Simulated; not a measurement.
Computed with an electronic-structure code, DFT PBE, scalar-relativistic, plane waves, PAW. All cells share a 420 eV cutoff and Γ-centred k meshes spaced at most about 0.3 Å⁻¹ (2π included). No spin polarisation.

These are static total energies at zero pressure.

Two relaxed structures of LuAl₃N₄:

A.

```yaml
crystal:
  lattice:
    - [3.20412, 0.00000, 0.00000]
    - [-1.60206, 2.77485, 0.00000]
    - [0.00000, 0.00000, 10.50181]
  atoms:
    - { symbol: Lu, position: [0.00000, 0.00000, 0.90244] }
    - { symbol: Al, position: [0.33333, 0.66667, 0.65448] }
    - { symbol: Al, position: [0.33333, 0.66667, 0.17802] }
    - { symbol: Al, position: [0.66667, 0.33333, 0.41657] }
    - { symbol: N, position: [0.33333, 0.66667, 0.47599] }
    - { symbol: N, position: [0.33333, 0.66667, 0.99996] }
    - { symbol: N, position: [0.66667, 0.33333, 0.23779] }
    - { symbol: N, position: [0.66667, 0.33333, 0.72123] }
```

B.

```yaml
crystal:
  lattice:
    - [-2.31424, 2.31424, 4.50458]
    - [2.31424, -2.31424, 4.50458]
    - [2.31424, 2.31424, -4.50458]
  atoms:
    - { symbol: Lu, position: [0.00000, 0.00000, 0.00000] }
    - { symbol: Al, position: [0.50000, 0.50000, 0.00000] }
    - { symbol: Al, position: [0.25000, 0.75000, 0.50000] }
    - { symbol: Al, position: [0.75000, 0.25000, 0.50000] }
    - { symbol: N, position: [0.13902, 0.13902, 0.54858] }
    - { symbol: N, position: [0.59044, 0.59044, 0.45142] }
    - { symbol: N, position: [0.40956, 0.86098, 0.00000] }
    - { symbol: N, position: [0.86098, 0.40956, 0.00000] }
```

Task: Which would you expect to be lower, and how large is the difference?

Result: A is lower, by 23 meV/atom. A has space group P3m1 (No. 156), 11.7 Å³/atom and a gap of 2.87 eV on its mesh; B has Lu and Al ordered on zinc blende sites, space group I-42m (No. 121), 12.1 Å³/atom and a gap of 2.66 eV. Counting N atoms around Al and Lu (those within 1.25 times the shortest such distance or 1.15 times the sum of covalent radii; a plus sign parts nearer from farther groups), A has Lu 3+3, Al 4 and B has Lu 4, Al 4. The denser one is the lower, and pressure would at first widen the difference. Both come from invented guesses. The lowest form computed isn't among them: it has Lu and Al ordered on wurtzite sites, space group Pmn2_1 (No. 31), 12.0 Å³/atom and lies 51 meV/atom below the best shown.

Kohn–Sham gaps at this level usually fall short of measured ones. Cells relaxed within their symmetry can be saddle points. Some candidate types were left out of the draw beforehand, so a known form may be missing.
